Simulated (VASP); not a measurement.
Here is a VASP 6.6.1 calculation.

POSCAR

```
AlGaO3
1.0
   -2.4447567200      4.2344428500      0.0000000000
   -4.8895134400      0.0000000000      0.0000000000
   -2.4447567200      1.4114809500      4.4489582500
Ga Al O
2 2 6
Direct
    0.3520960000      0.3520960000      0.9437120000
    0.1479040000      0.1479040000      0.5562880000
    0.8520960000      0.8520960000      0.4437120000
    0.6479040000      0.6479040000      0.0562880000
    0.2500000000      0.5561455000      0.2500000000
    0.4438545000      0.0561455000      0.7500000000
    0.5561455000      0.9438545000      0.2500000000
    0.9438545000      0.2500000000      0.2500000000
    0.0561455000      0.7500000000      0.7500000000
    0.7500000000      0.4438545000      0.7500000000
```

File INCAR.step1:

```
SYSTEM = AlGaO3
PREC = Accurate
ENCUT = 520
EDIFF = 1E-6
ISMEAR = 0
SIGMA = 0.02
LREAL = .False.
LASPH = .True.
NELM = 100
ALGO = Normal
ISIF = 2
LWAVE = .False.
LCHARG = .True.
GGA = PS
KPAR = 4
```

Contents of KPOINTS.step1:

```
regular mesh
0
Gamma
  6 6 6
  0 0 0
```

File INCAR.step2:

```
SYSTEM = AlGaO3
PREC = Accurate
ENCUT = 520
EDIFF = 1E-6
ISMEAR = 0
SIGMA = 0.05
LREAL = .False.
LASPH = .True.
NELM = 100
ALGO = Normal
ISIF = 2
LWAVE = .False.
LCHARG = .False.
GGA = PS
ICHARG = 11
KPAR = 4
```

KPOINTS.step2

```
path GLB1,BZGX,QFP1Z,LP
10
line-mode
reciprocal
 0.0000000000  0.0000000000  0.0000000000  G
 0.0000000000 -0.5000000000  0.0000000000  L

 0.0000000000 -0.5000000000  0.0000000000  L
 0.4675393908 -0.2662303046  0.2337696954  B1

 0.2662303046 -0.2662303046  0.5000000000  B
 0.0000000000  0.0000000000  0.5000000000  Z

 0.0000000000  0.0000000000  0.5000000000  Z
 0.0000000000  0.0000000000  0.0000000000  G

 0.0000000000  0.0000000000  0.0000000000  G
 0.3668848477 -0.3668848477  0.0000000000  X

 0.3668848477 -0.2662303046  0.3668848477  Q
 0.5000000000  0.0000000000  0.5000000000  F

 0.5000000000  0.0000000000  0.5000000000  F
 0.3993454569  0.0000000000  0.6331151523  P1

 0.3993454569  0.0000000000  0.6331151523  P1
 0.0000000000  0.0000000000  0.5000000000  Z

 0.0000000000 -0.5000000000  0.0000000000  L
 0.0000000000 -0.3993454569  0.3668848477  P
```

Potentials or basis: VASP PAW PBE potentials, release 64 (Ga_d, Al, O).

The run is started by

```sh
$ cat potpaw_PBE.64/Ga_d/POTCAR potpaw_PBE.64/Al/POTCAR potpaw_PBE.64/O/POTCAR > POTCAR
$ cp INCAR.step1 INCAR
$ cp KPOINTS.step1 KPOINTS
$ mpirun -np 4 vasp_std > vasp.out
$ cp INCAR.step2 INCAR
$ cp KPOINTS.step2 KPOINTS
$ mpirun -np 4 vasp_std > vasp.out
```

Estimate the band gap along the path.

4.14 eV, indirect (least direct gap 4.30 eV).

Estimate the band gap on the k mesh.

4.14 eV, indirect (least direct gap 4.30 eV).

Levels at the corners of the path, in eV from the valence-band top:
| point | band 30 | band 31 | band 32 | band 33 | band 34 | band 35 | band 36 | band 37 | band 38 | band 39 |
| --- | --- | --- | --- | --- | --- | --- | --- | --- | --- | --- |
| Γ | -0.39 | -0.39 | -0.26 | -0.16 | -0.16 | 4.14 | 7.82 | 7.99 | 10.37 | 10.38 |
| L | -1.09 | -0.94 | -0.90 | -0.30 | -0.16 | 7.08 | 7.21 | 8.16 | 8.56 | 10.52 |
| L | -1.09 | -0.94 | -0.90 | -0.30 | -0.16 | 7.08 | 7.21 | 8.16 | 8.56 | 10.53 |
| B1 | -1.08 | -0.69 | -0.63 | -0.59 | -0.27 | 7.33 | 7.49 | 8.80 | 8.89 | 9.43 |
| B | -1.08 | -0.69 | -0.63 | -0.59 | -0.27 | 7.33 | 7.49 | 8.80 | 8.89 | 9.43 |
| Z | -1.49 | -0.52 | -0.52 | -0.17 | -0.17 | 6.44 | 7.27 | 8.98 | 9.41 | 10.43 |
| Z | -1.49 | -0.52 | -0.52 | -0.17 | -0.17 | 6.44 | 7.27 | 8.98 | 9.41 | 10.43 |
| Γ | -0.39 | -0.39 | -0.26 | -0.16 | -0.16 | 4.14 | 7.82 | 7.99 | 10.37 | 10.38 |
| Γ | -0.39 | -0.39 | -0.26 | -0.16 | -0.16 | 4.14 | 7.82 | 7.99 | 10.37 | 10.37 |
| X | -0.82 | -0.76 | -0.60 | -0.59 | -0.20 | 7.21 | 7.34 | 8.60 | 9.09 | 9.32 |
| Q | -0.82 | -0.76 | -0.60 | -0.59 | -0.20 | 7.21 | 7.34 | 8.60 | 9.09 | 9.32 |
| F | -1.01 | -0.97 | -0.92 | -0.48 | -0.16 | 7.30 | 7.64 | 9.01 | 9.26 | 9.42 |
| F | -1.01 | -0.97 | -0.92 | -0.48 | -0.16 | 7.30 | 7.64 | 9.01 | 9.26 | 9.42 |
| P1 | -1.04 | -0.92 | -0.67 | -0.63 | -0.33 | 7.32 | 7.77 | 8.85 | 9.05 | 9.35 |
| P1 | -1.04 | -0.92 | -0.67 | -0.63 | -0.33 | 7.32 | 7.77 | 8.85 | 9.05 | 9.35 |
| Z | -1.49 | -0.52 | -0.52 | -0.17 | -0.17 | 6.44 | 7.27 | 8.98 | 9.41 | 10.43 |
| L | -1.09 | -0.94 | -0.90 | -0.30 | -0.16 | 7.08 | 7.21 | 8.16 | 8.56 | 10.52 |
| P | -1.04 | -0.92 | -0.67 | -0.63 | -0.33 | 7.32 | 7.77 | 8.85 | 9.05 | 9.35 |

Caveat: the log is that of the step along the path at fixed density, whose energy, stress, charges and moments have no meaning.

Time and hardware: the PBEsol band structure behind this (10 atoms in its input) needed 72 s (wall time) on 4 MPI ranks of Intel Xeon Platinum 8488C (Sapphire Rapids). The host was shared, so the time is rough.
